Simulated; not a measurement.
## Lu, beta-Sn type: geometry optimisation

These are results of DFT, BLYP, plane waves (420 eV) with PAW, scalar-relativistic, not measurements. The PAW files were generated under PBE, with cores re-solved for the functional.

k-point mesh 11×11×7, Fermi-Dirac smearing 0.1 eV, no spin polarisation. Cell and atoms relax.

Starting structure:

```cif
data_structure
_symmetry_space_group_name_H-M 'P 1'
_symmetry_Int_Tables_number 1
_cell_length_a 4.6231
_cell_length_b 4.6231
_cell_length_c 4.6231
_cell_angle_alpha 97.454
_cell_angle_beta 97.454
_cell_angle_gamma 137.779
_cell_volume 61.94
loop_
_atom_site_label
_atom_site_type_symbol
_atom_site_fract_x
_atom_site_fract_y
_atom_site_fract_z
_atom_site_occupancy
Lu1 Lu 0.00000 0.00000 0.00000 1
Lu2 Lu 0.75000 0.25000 0.50000 1
```

Q: What cell does the relaxation end in?

A: P6_3/mmc with a = 3.538 Å, c = 5.511 Å (c/a = 1.558); 29.86 Å³ per atom against 30.97 at the start (-3.6 %).

The cell has left the beta-Sn structure type; it ends in P6_3/mmc.

Q: How much energy does the relaxation gain?

A: 475.8 meV per atom.

The k-point mesh keeps fewer symmetry operations than the starting structure has, so the cell can leave it.

The BLYP relaxation behind this (2 atoms in its input) took 3.9 min (wall time) on 2 threads (processor not recorded). The program was a development build.
